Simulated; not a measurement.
LaYN2, ordered on the wurtzite lattice (P3m1) with 4 atoms a cell, relaxed with r2SCAN in a plane-wave code. It is trigonal, P3m1 (No. 156); conventional cell a = 4.052 Å, c = 5.543 Å, 19.70 Å³ an atom. Around Y lie 4 N at 2.25–2.36 Å; around La lie 4 N at 2.38–2.55 Å; around N lie 1 Y at 2.25 Å and 3 La at 2.38 Å; around N lie 3 Y at 2.36 Å and 1 La at 2.55 Å.

The axes x, y and z are those of this cell:
```
CELL_PARAMETERS angstrom
4.05155 0.00000 0.00000
-2.02577 3.50874 0.00000
0.00000 0.00000 5.54345
ATOMIC_POSITIONS crystal
Y 0.33333 0.66667 0.97675
La 0.66667 0.33333 0.46486
N 0.33333 0.66667 0.38338
N 0.66667 0.33333 0.92500
```

Unstrained: The PBE gap is indirect, 1.814 eV (H to Γ), below the direct gap of 1.915 eV at Γ. The r2SCAN gap is indirect, 2.163 eV (H to Γ), below the direct gap of 2.293 eV at Γ. The HSE06 gap is indirect, 2.814 eV (H to Γ), below the direct gap of 2.966 eV at Γ. Meshes: PBE 12×12×6, r2SCAN 12×12×6, HSE06 6×6×4. Strains are changes of length per length. After each strain the atoms were relaxed again with r2SCAN within the symmetry that the strain leaves, so tilts or polar shifts that break it weren't tested; points keep the names that they have in the unstrained zone. Under uniaxial strain the other axes carry as much stress as the strained one: the cell is very soft in shear and may be mechanically unstable. Values at 0 K without nuclear motion; spin polarisation is off, and the phase may be a hypothetical one.

**Question.** Estimate what isotropic +5.27 % on every length does to the gap.

**Answer.** PBE: the gap goes from 1.814 to 1.570 eV (-0.244 eV); the edges move from H → Γ to M → Γ. r2SCAN: the gap goes from 2.163 to 1.918 eV (-0.245 eV); the edges move from H → Γ to M → Γ. HSE06: the gap goes from 2.814 to 2.474 eV (-0.340 eV); the edges move from H → Γ to M → Γ. The r2SCAN energy rises by 140.1 meV an atom.

**Question.** Estimate what uniaxial +3.31 % along z, other directions held does to the gap.

**Answer.** PBE: the gap goes from 1.814 to 1.850 eV (+0.036 eV); the edges move from H → Γ to M → Γ. r2SCAN: the gap goes from 2.163 to 2.236 eV (+0.073 eV); the edges move from H → Γ to M → Γ. HSE06: the gap goes from 2.814 to 2.854 eV (+0.040 eV); the edges move from H → Γ to M → Γ. The r2SCAN energy rises by 5.5 meV an atom.

Spin-orbit coupling is left out.

The meshes of the hybrids are coarse, so their gaps aren't converged to the digits shown.

Wall time of the runs with 4 atoms in the input: PBE band structure, 3.9 s on 2 threads; PBE single point (2 runs), 5.5 to 6.4 s each on 4 threads; PBE relaxation, 12 s on 2 threads; r2SCAN relaxation, 14 s on 2 threads; r2SCAN single point (3 runs), 8.7 to 16 s each on 2 to 4 threads; HSE06 single point (3 runs), 66 to 94 s each on 2 to 4 threads. They ran on AMD EPYC 9R45 (Zen 5), where recorded. The times give a sense of scale, and aren't a controlled comparison. Some hosts were shared, so the times are rough. The program was a development build.
